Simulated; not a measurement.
# B: what a guessed cell relaxes into, part 2 of 2

Where does this trial cell of B go when cell and atoms are let free?

DFT PBE, scalar-relativistic, plane waves, PAW.

## Step 4: Final relaxation

The end of the coarse run is made exact in the group found at a tolerance of 0.06 Å and reduced to its primitive cell.

input.yaml reads:

```yaml
crystal:
  lattice:
    - [5.6073571188, 0.0, 0.0]
    - [-2.8036785594, 4.856113713, 0.0]
    - [0.0, 0.0, 3.0886558455]
  atoms:
    - { symbol: B, position: [0.5, 0.0, 0.5] }
    - { symbol: B, position: [0.0, 0.5, 0.5] }
    - { symbol: B, position: [0.5, 0.5, 0.5] }
    - { symbol: B, position: [0.3333333333, 0.6666666667, 0.0] }
    - { symbol: B, position: [0.6666666667, 0.3333333333, 0.0] }
    - { symbol: B, position: [0.3333333333, 0.6666666667, 0.5] }
    - { symbol: B, position: [0.6666666667, 0.3333333333, 0.5] }
    - { symbol: B, position: [0.0, 0.0, 0.0] }
basis:
  ecutwfc: 420
kpoints:
  mp_grid: { grid: [9, 9, 12] }
hamiltonian:
  xc: pbe
scf:
  occupations: { method: gaussian, width: 0.1 }
output:
  forces: true
  stress: true
  eigenvalues: true
relax:
  adjacent_minimum: "off"
  f_tol: 0.01
  max_steps: 80
  cell: { stress_tol: 0.05 }
```

Launch:

```
$ dft run input.yaml --threads 1 --pin off --max-ram 2048MiB --backend cpu --events-out ev --progress --plain --runs-dir out
```

The program printed (excerpt; [...] marks lines left out):

```text
Warning: RAYON_NUM_THREADS=1 ignored (pool sized by the plan → 1); use --threads N
[...]
Pseudopotentials: kind: paw
Pseudopotential: B, paw, valence charge 3, recommended cutoff 420 eV (normal), B.paw
Functional definition: PBE
[...]
Crystal: 8 atoms, lattice volume = 84.104 Å³
Basis set: ecut = 420 eV, 1655 PW (Γ), exchange–correlation on 80×80×48 points (8 copies of the dense FFT grid, shifted against one another)
Bands: 20, of which v1, the nominal top of the filled ones, is band 12 counted from 1 (11 counted from 0)
Symmetry: 24 space group operations
Space group: P6/mmm (ITA 191), of the structure as read, at distance tolerance 4.4e-5 Å
k-points: 84 of 972
[...]
SCF iter   1: F=—  HF=-1234.251378 eV  |F-HF|=—  |Δ(HF+E_count)|=         —  Δρ=8.77e-3  dr2=1.36e-1  ethr=1.77e-3  ⟨swp⟩=5.7  Hψ=8960  notcnv=0  defer=5
[...]
  cell:  # Å, volume = 84.0727 Å³
    - [5.615655564315284, -1.3556758618876516e-33, 1.9133961722088445e-19]
    - [-2.807827782157642, 4.863300377600473, -9.566980861044224e-20]
    - [1.0539407686767872e-19, 0.0, 3.0783890461792516]
  atoms:
    - { symbol: B, position: [0.49999999999999994, 3.563194329208561e-36, 0.49999999999999994] }
    - { symbol: B, position: [-9.383951317937481e-21, 0.49999999999999994, 0.49999999999999994] }
    - { symbol: B, position: [0.49999999999999994, 0.49999999999999994, 0.49999999999999994] }
    - { symbol: B, position: [0.3333333333333333, 0.6666666666666667, -4.685482481886237e-36] }
    - { symbol: B, position: [0.6666666666666666, 0.3333333333333333, 6.018531076210112e-36] }
    - { symbol: B, position: [0.3333333333333333, 0.6666666666666667, 0.49999999999999994] }
    - { symbol: B, position: [0.6666666666666666, 0.3333333333333333, 0.49999999999999994] }
    - { symbol: B, position: [-5.6106040916696256e-36, 1.471754179455698e-35, -6.495307751189758e-37] }
```

Wall time 33 s (1 thread of Intel Xeon Platinum 8259CL at 2.50GHz (Skylake/Cascade Lake), shared host); peak memory 0.53 GiB.

Step by step:

```csv
step,energy from step 1 (eV/cell),largest force component (eV/Å),pressure (GPa),volume (Å³)
1,0.0000,0.0000,-0.23,84.10
2,-0.0016,0.0000,-0.11,84.10
3,-0.0019,0.0000,0.00,84.07
4,-0.0018,0.0000,0.00,84.07
```

Step 1 is the start. Step 4 repeats the geometry before it on a plane-wave basis chosen anew for that cell, so its energy need not be comparable with the rows above.

|  | before | after | change |
| --- | --- | --- | --- |
| a (Å) | 5.607 | 5.616 | +0.1 % |
| b (Å) | 5.607 | 5.616 | +0.1 % |
| c (Å) | 3.089 | 3.078 | -0.3 % |
| volume (Å³/atom) | 10.51 | 10.51 | 0.0 % |
| shortest distance (Å) | 1.544 | 1.539 | -0.3 % |
| space group (0.01 Å) | P6/mmm | P6/mmm | same |

Forces and stress were held to the start's 24 operations: a distortion of lower symmetry was not tested.

## Step 5: The same system, input altered

Changes to input.yaml since step 4:

```diff
@@ -2,5 +2,5 @@
   lattice:
-    - [5.6073571188, 0.0, 0.0]
-    - [-2.8036785594, 4.856113713, 0.0]
-    - [0.0, 0.0, 3.0886558455]
+    - [5.6156555643, 0.0, 0.0]
+    - [-2.8078277822, 4.8633003776, 0.0]
+    - [0.0, 0.0, 3.0783890462]
   atoms:
@@ -20,12 +20,9 @@
   xc: pbe
+  hubbard: { sites: [{ species: B, l: p, u_eff: -5.0 }] }
 scf:
   occupations: { method: gaussian, width: 0.1 }
+  max_iter: 75
 output:
   forces: true
+  eigenvalues: true
   stress: true
-  eigenvalues: true
-relax:
-  adjacent_minimum: "off"
-  f_tol: 0.01
-  max_steps: 80
-  cell: { stress_tol: 0.05 }
```

Launch:

```
$ dft run input.yaml --threads 1 --pin off --max-ram 2048MiB --backend cpu --events-out ev --progress --plain --runs-dir out
```

The program printed (excerpt; [...] marks lines left out):

```text
Warning: RAYON_NUM_THREADS=1 ignored (pool sized by the plan → 1); use --threads N
B: projections on atomic orbitals take those of the free atom [He] 2s2 2p1, of charge +0.00 (hamiltonian.pseudopotentials.projection_atoms); the dataset's partial waves leave at most 3.0e-9 of an orbital's norm unspanned inside its sphere
[...]
[... 3 set-up lines as earlier in the session ...]
[...]
Crystal: 8 atoms, lattice volume = 84.073 Å³
Basis set: ecut = 420 eV, 1643 PW (Γ), exchange–correlation on 80×80×48 points (8 copies of the dense FFT grid, shifted against one another)
Bands: 20, of which v1, the nominal top of the filled ones, is band 12 counted from 1 (11 counted from 0)
[... 2 set-up lines as earlier in the session ...]
k-points: 84 of 972
[...]
Fermi energy:    5.049614 eV
[...]
--- Forces (eV/Å), atoms counted from 1 ---
  atom   1  B      0.00000000    -0.00000000     0.00000000
  atom   2  B      0.00000000     0.00000000     0.00000000
  atom   3  B      0.00000000    -0.00000000     0.00000000
  atom   4  B     -0.00000000    -0.00000000     0.00000000
  atom   5  B      0.00000000     0.00000000     0.00000000
  atom   6  B     -0.00000000    -0.00000000     0.00000000
  atom   7  B      0.00000000     0.00000000     0.00000000
  atom   8  B      0.00000000     0.00000000     0.00000000
[...]
--- Stress (GPa, compression-positive) ---
       -3.763648      -0.000000       0.000000
       -0.000000      -3.763648       0.000000
        0.000000       0.000000      -4.006282
  P = ⅓ Tr σ = -3.8445 GPa (-38.445 kbar)
--- Band table (eV; the first three rows and the last of 84) ---
  k-point 0: bands = ["-8.9229", "-7.0926", "-3.8522", "-3.8522", "-1.7002", "-1.7002", "-1.4564", "-0.0944", "0.6416", "3.8805", "3.8805", "7.3311", "7.4470", "7.4470", "8.1232", "8.7879", "8.7879", "8.9207", "9.0075", "10.0620"]
[...]
Occupation matrices written to <dir>
```

Run time: 14 s. Hardware: 1 thread of Intel Xeon Platinum 8259CL at 2.50GHz (Skylake/Cascade Lake), shared host; peak memory 0.63 GiB.

## Step 6: A look at that input

This run ends as converged. That alone doesn't make the input a sound one.

The suspect setting: hamiltonian.hubbard.sites is [{species: B, l: p, u_eff: -5.0}]. A U of this value distorts the shell's occupations and the levels near the Fermi energy.

To undo it: delete hamiltonian.hubbard.sites.

| run | ending | energy change | pressure (GPa) | gap (eV) | force (eV/Å) | cycles | time |
| --- | --- | --- | --- | --- | --- | --- | --- |
| step 4 | converged | 0 | 0.0 | 0.00 | 0.00 | - | 33 s |
| altered | converged | -3.37 eV/atom (U changed: no physical gain or loss) | -3.8 | 0.00 | 0.00 | 10 | 14 s |

Changing the Hubbard U moves the energy by -3.37 eV/atom, and the pressure goes from 0.0 to -3.8 GPa. The U term adds an energy of its own, so the shift says nothing about which run is better.

## Step 7: What came out

What follows sums up all 2 parts. Changes of volume or cell count from the first structure of part 1.

| quantity | value |
| --- | --- |
| symmetry at the end (tolerance 0.05 Å) | space group P6/mmm (No. 191) |
| conventional cell | a = 5.616 Å, b = 5.616 Å, c = 3.078 Å, α = 90.00°, β = 90.00°, γ = 120.00° |
| volume | 10.51 Å³/atom |
| energy over the standard state | +1.64 eV/atom |
| gap on the mesh | none (metal) |

**Reading.** The space group P6/mmm (No. 191) is kept, and the volume per atom grows by 102.1 % from the first guess. It lies above the element's standard state, so it is metastable at best. No finished test with a distortion of lower symmetry is shown, so the end may be a saddle point.
